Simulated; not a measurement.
Level of theory: DFT PBE, scalar-relativistic, plane waves, PAW. Settings: cutoff 420 eV, Γ-centred meshes spaced at most about 0.3 Å⁻¹ (2π included), Gaussian smearing. No spin polarisation.

Temperature and zero-point effects are left out.

Two relaxed structures of Al₃In₂N₅:

A.

Space group I4/mmm (No. 139). a = 3.107 Å, b = 3.107 Å, c = 21.836 Å, α = 90.00°, β = 90.00°, γ = 90.00°
| atom | site | symmetry | x | y | z |
| --- | --- | --- | --- | --- | --- |
| Al | 2a | 4/mmm | 0.0000 | 0.0000 | 0.0000 |
| Al | 4e | 4mm | 0.0000 | 0.0000 | 0.2044 |
| In | 4e | 4mm | 0.5000 | 0.5000 | 0.1031 |
| N | 4e | 4mm | 0.0000 | 0.0000 | 0.1028 |
| N | 4e | 4mm | 0.5000 | 0.5000 | 0.2064 |
| N | 2b | 4/mmm | 0.5000 | 0.5000 | 0.0000 |

B.

Space group R-3m:H (No. 166). a = 3.058 Å, b = 3.058 Å, c = 37.991 Å, α = 90.00°, β = 90.00°, γ = 120.00°
| atom | site | symmetry | x | y | z |
| --- | --- | --- | --- | --- | --- |
| Al | 3a | -3m | 0.0000 | 0.0000 | 0.0000 |
| Al | 6c | 3m | 0.0000 | 0.0000 | 0.1974 |
| In | 6c | 3m | 0.3333 | 0.6667 | 0.0680 |
| N | 6c | 3m | 0.0000 | 0.0000 | 0.1068 |
| N | 6c | 3m | 0.6667 | 0.3333 | 0.0293 |
| N | 3b | -3m | 0.3333 | 0.6667 | 0.1667 |

Question: Which is lower in energy, and by how much?

Answer: B is lower, by 107 meV/atom. A has Al and In ordered on rock salt sites, space group I4/mmm (No. 139), 10.5 Å³/atom and a gap of 1.72 eV on its mesh; B has Al and In ordered on rock salt sites, space group R-3m (No. 166), 10.3 Å³/atom and a gap of 2.11 eV. Counting N atoms around Al and In (those within 1.25 times the shortest such distance or 1.15 times the sum of covalent radii, 1.27 where that leaves under three; a plus sign parts nearer from farther groups; a slash parts the counts of unlike sites), A has Al 1+5/6, In 6 and B has Al 6, In 6. Both come from invented guesses. Shaken at random and relaxed again, B came back. The lowest form computed isn't among them: it has Al and In ordered on zinc blende sites, space group I-4m2 (No. 119), 12.6 Å³/atom and lies 262 meV/atom below the best shown.

Kohn–Sham gaps at this level usually fall short of measured ones. Cells without such a test can be saddle points. Some types were kept out of the candidates beforehand, so the set may lack a known form.
